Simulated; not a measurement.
# A Zn vacancy in wurtzite ZnO, 95 atoms, charge −2

All numbers come from an electronic-structure code (PAW, plane waves, no spin–orbit coupling) at the Γ point alone. The atoms were relaxed with PBEsol in a fixed cell; other functionals are single points on those atoms unless said otherwise. The valence top and gap of the host come from its small cell on a dense mesh, with the band extrema sought between the mesh points, lined up by the mean potential, PBEsol gap 0.70 eV, HSE06 gap 2.53 eV. The charge correction uses an assumed dielectric constant of 8.3.

Relaxed structure:

```
Zn O
1.0
     9.68977    0.00000    0.00000
     0.00000   11.18878    0.00000
     0.00000    0.00000   10.42904
Zn O
47 48
Direct
  0.16784 0.08536 0.25222
  0.16598 0.08402 0.74941
  0.99988 0.33510 0.25274
  0.99991 0.33414 0.74779
  0.49988 0.08325 0.25077
  0.49987 0.08395 0.74810
  0.33785 0.33553 0.25090
  0.33369 0.33325 0.74423
  0.16710 0.58253 0.25049
  0.16759 0.58261 0.74862
  0.99985 0.83397 0.25106
  0.99991 0.83257 0.75173
  0.83192 0.08534 0.25221
  0.83379 0.08400 0.74941
  0.66192 0.33552 0.25085
  0.66612 0.33324 0.74425
  0.49986 0.57842 0.25091
  0.49983 0.58327 0.74439
  0.33331 0.83132 0.25212
  0.33306 0.83372 0.74967
  0.83262 0.58254 0.25049
  0.83213 0.58263 0.74861
  0.66644 0.83130 0.25213
  0.66669 0.83371 0.74966
  0.99989 0.17082 0.49762
  0.99990 0.16848 0.00092
  0.33516 0.17066 0.49729
  0.33326 0.16719 0.99934
  0.17284 0.41662 0.49724
  0.16666 0.41696 0.99952
  0.99989 0.66645 0.50068
  0.99986 0.66632 0.00096
  0.66462 0.17066 0.49733
  0.66651 0.16716 0.99933
  0.49986 0.41743 0.98488
  0.33580 0.66428 0.49806
  0.33314 0.66737 0.99957
  0.16537 0.91789 0.50099
  0.16649 0.91782 0.00166
  0.82688 0.41661 0.49724
  0.83312 0.41697 0.99951
  0.66394 0.66425 0.49806
  0.66660 0.66736 0.99957
  0.49988 0.91470 0.49891
  0.49988 0.91712 0.00091
  0.83437 0.91787 0.50099
  0.83325 0.91780 0.00167
  0.99989 0.16751 0.18991
  0.99989 0.16712 0.68858
  0.33402 0.16530 0.18734
  0.33237 0.16471 0.68819
  0.16567 0.41759 0.18739
  0.16552 0.41735 0.68810
  0.99987 0.66756 0.18989
  0.99988 0.66699 0.69041
  0.66573 0.16528 0.18733
  0.66740 0.16471 0.68821
  0.49986 0.41696 0.17735
  0.49990 0.41695 0.71941
  0.33146 0.66695 0.18745
  0.33179 0.66868 0.68869
  0.16670 0.91749 0.19048
  0.16534 0.91674 0.69098
  0.83410 0.41760 0.18737
  0.83427 0.41734 0.68809
  0.66827 0.66694 0.18744
  0.66791 0.66866 0.68869
  0.49987 0.91549 0.18989
  0.49987 0.91644 0.68935
  0.83304 0.91748 0.19049
  0.83442 0.91673 0.69098
  0.16456 0.08242 0.44050
  0.16531 0.08328 0.93907
  0.99988 0.33669 0.44059
  0.99989 0.33368 0.93752
  0.49988 0.08097 0.43968
  0.49988 0.08275 0.93789
  0.32053 0.32632 0.43108
  0.32896 0.33136 0.93826
  0.16540 0.58498 0.43948
  0.16598 0.58416 0.93820
  0.99987 0.83295 0.44016
  0.99988 0.83354 0.94111
  0.83522 0.08239 0.44049
  0.83447 0.08327 0.93907
  0.67925 0.32630 0.43103
  0.67080 0.33137 0.93829
  0.49987 0.60105 0.43032
  0.49985 0.58872 0.93832
  0.33046 0.83571 0.44049
  0.33251 0.83507 0.93926
  0.83435 0.58497 0.43949
  0.83377 0.58416 0.93820
  0.66930 0.83569 0.44049
  0.66723 0.83506 0.93925
```

Chemical potentials μ are those of reference phases of the elements at zero temperature by the same functional (the usual solids, diamond for C, grey Sn, and the molecules H2, N2, O2, F2, Cl2, Br2 and S8).

| functional | E(defect) − E(host) − Σ nμ + q·E_VBM (eV) | monopole (eV) | alignment (eV) | formation energy at E_F = VBM (eV) | moment (μB) | wall time, shared host |
| --- | --- | --- | --- | --- | --- | --- |
| PBEsol | 5.06 | 0.94 | 0.28 | 6.28 | 0 (no spin) | 17 s on NVIDIA H100 (relaxation) |

Question: Estimate the formation energy and moment that HSE06 gives on these atoms.

Answer: 8.90 eV at E_F = VBM (7.63 eV before the monopole term 0.94 eV and the alignment 0.33 eV), moment 0 (no spin).

HSE06 one-electron levels near the gap (the ten most localised at most), from the host's valence top, not corrected for the charge's images:

```csv
level (eV),spin,filling,atoms sharing it,element of the atom with most weight
-0.20,both,2.00,9.6,O
-0.13,both,2.00,26.4,O
-0.08,both,2.00,39.2,spread
0.05,both,2.00,10.7,O
0.19,both,2.00,9.7,O
0.32,both,2.00,6.3,O
2.58,both,0.00,93.1,spread
```

All elements are taken at their own reference at once; growth conditions shift these energies, within the limits that competing phases set.

One k point and a cell of this size can leave errors of several tenths of an eV in such numbers.
